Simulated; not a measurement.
## ThCr2Si2-type CaFe2P2

**The experiment.** The Crystallography Open Database holds a cell as deposited of tetragonal CaFe2P2 (space group I4/mmm), temperature not stated (1980): a, c = 3.855, 9.985 Å, 14.84 Å³/atom.

Method: PBE, scalar-relativistic; collinear spin; PAW, 420 eV, Γ-centred 10×10×10 mesh, 0.05 eV Gaussian smearing. The datasets are the program's generated set soft_2.

```
Ca Fe P
1.0
    -1.91351    1.91351    4.95743
     1.91351   -1.91351    4.95743
     1.91351    1.91351   -4.95743
Ca Fe P
1 2 2
Direct
  0.00000 0.00000 0.00000
  0.75000 0.25000 0.50000
  0.25000 0.75000 0.50000
  0.35932 0.35932 0.00000
  0.64068 0.64068 0.00000
```

The start was a prototype's sites filled with these elements; the Crystallography Open Database holds the compound in this structure.

Magnetic state: non-magnetic, site spin moments none.

The geometry was relaxed with PBE and stays fixed; the gap of the first row includes a band path, the others are on their meshes. A negative pressure means that the level wants a smaller cell.

| level | k-mesh | gap (eV) | P (GPa) | rough cost (core-min) |
| --- | --- | --- | --- | --- |
| PBE | 10×10×10 | metal | 0.0 | – |
| PBE with spin–orbit coupling, moments started along [001] | 10×10×10 | metal | 0.0 | 8 |
| r²SCAN | 10×10×10, 500 eV | metal | -3.3 | 4 |

Q: And under PBEsol (10×10×10): gap, pressure?

A: Gap zero (metallic), pressure -5.4 GPa.

Q: What do the gap and the pressure become under LDA (10×10×10)?

A: Gap zero (metallic), pressure -9.5 GPa.

**Why the levels differ.**

The pressures rise from LDA over PBEsol to PBE. The gradient terms favour an uneven density and so weaken the binding; PBEsol's are smaller than PBE's, and LDA has none.

**Against experiment.** PBE gives 3.827, 9.915 Å and 14.52 Å³/atom, −2.1 % in volume (−0.7 % in length) from the database's cell. PBE more often overestimates volumes; a smaller cell is partly the thermal expansion and zero-point motion that the static lattice lacks. The database's entry may also be off.

Pressures are a third of the stress tensor's trace; costs are rough, on shared cores (AMD EPYC 7R43 64-Core Processor (Zen 3)).
